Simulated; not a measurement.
The calculation used DFT PBE, scalar-relativistic, plane waves, PAW. Settings: cutoff 420 eV, Γ-centred meshes spaced at most about 0.3 Å⁻¹, and about 0.25 Å⁻¹ or finer for metals (2π included), Gaussian smearing. No spin polarisation.

Temperature and zero-point effects are left out.

Question: Which of these relaxed structures of SbTe2O3 is the lowest in energy?
A.

```
CELL_PARAMETERS angstrom
5.76027 0.00000 0.00000
-2.88014 4.98854 0.00000
0.00000 0.00000 3.36749
ATOMIC_POSITIONS crystal
Sb 0.00000 0.00000 0.00000
Te 0.33333 0.66667 0.00000
Te 0.66667 0.33333 0.00000
O 0.50000 0.00000 0.50000
O 0.50000 0.50000 0.50000
O 0.00000 0.50000 0.50000
```

B.

```
CELL_PARAMETERS angstrom
2.79177 1.61183 4.06427
-2.79177 1.61183 4.06427
0.00000 -3.22366 4.06427
ATOMIC_POSITIONS crystal
Sb 0.00000 0.00000 0.00000
Te 0.71563 0.71563 0.71563
Te 0.28437 0.28437 0.28437
O 0.00000 0.00000 0.50000
O 0.50000 0.00000 0.00000
O 0.00000 0.50000 0.00000
```

C.

```
CELL_PARAMETERS angstrom
-2.38493 2.38493 4.58030
2.38493 -2.38493 4.58030
2.38493 2.38493 -4.58030
ATOMIC_POSITIONS crystal
Sb 0.50000 0.50000 0.00000
Te 0.75000 0.25000 0.50000
Te 0.25000 0.75000 0.50000
O 0.50000 0.00000 0.50000
O 0.00000 0.50000 0.50000
O 0.00000 0.00000 0.00000
```

Answer: B. The next of these, A, lies 161 meV/atom higher. Forms: B R-3m; A P6/mmm; C I4/mmm. All come from invented guesses. The lowest form computed isn't among them: it has space group P4mm (No. 99), 18.9 Å³/atom and lies 161 meV/atom below the best shown.

These runs have no spin–orbit coupling, which can matter for Sb and Te. In R-3m, P6/mmm, I4/mmm an odd number of electrons in the primitive cell allows no gap without spin; a larger cell or a magnetic state could open one. O stands nearly free of neighbours here, and without spin polarisation the energy of such atoms comes out too high. Cells relaxed within their symmetry can be saddle points. Some structure types and database cells were kept out of the candidates from the start, so a known form may be missing.
